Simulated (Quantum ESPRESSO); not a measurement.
The system is CuO.

```
CELL_PARAMETERS angstrom
2.83633 0.00000 0.00000
-1.41816 2.45633 0.00000
0.00000 0.00000 2.76811
ATOMIC_POSITIONS crystal
Cu 0.00000 0.00000 0.00000
O 0.66667 0.33333 0.50000
```

Measurements of this composition are mostly on another form, of space group No. 15.

Base run:

```yaml
Program: Quantum ESPRESSO 7.5
Functional: LDA
Potentials_or_basis: SSSP 1.3 efficiency PBE
Cutoff: 748 eV
Density_cutoff: 5987 eV
k_mesh: 11 × 11 × 10
Occupations: fermi-dirac, width 0.05 eV
Spin: no spin polarisation
Hubbard_terms: Cu d U = 6 eV
```

Its results: band gap on the k mesh none (metal or under the smearing width); pressure -11.2 GPa.

Q: After a change of settings the same cell gave: band gap on the k mesh none (metal or under the smearing width); pressure -14.1 GPa. Which change was it?
A. functional from LDA to PBE; hubbard terms from Cu d U = 6 eV to none; hubbard projectors from ortho-atomic to none
B. hubbard terms from Cu d U = 6 eV to none
C. hubbard terms from Cu d U = 6 eV to Cu d U = 3 eV
D. hubbard terms from Cu d U = 6 eV to Cu d U = 5 eV

A: C.

Caveats: the potentials were made for another functional, which shifts forces and pressure; an odd number of electrons without spin polarisation forces a metal; a magnetic or distorted state may lie lower; the run has no spin polarisation; U without spin polarisation on a metal has little footing.

Not every run made on this cell is shown here.

Time and hardware: 9 timed runs behind this (inputs of 2 atoms) took 27 to 65 s of wall time each (median 63 s), on one thread of Intel Xeon Platinum 8259CL (Skylake/Cascade Lake) or Intel Xeon at 2.7 GHz. Of these: PBE single point, 27 s. The hosts were shared, so the times are rough.
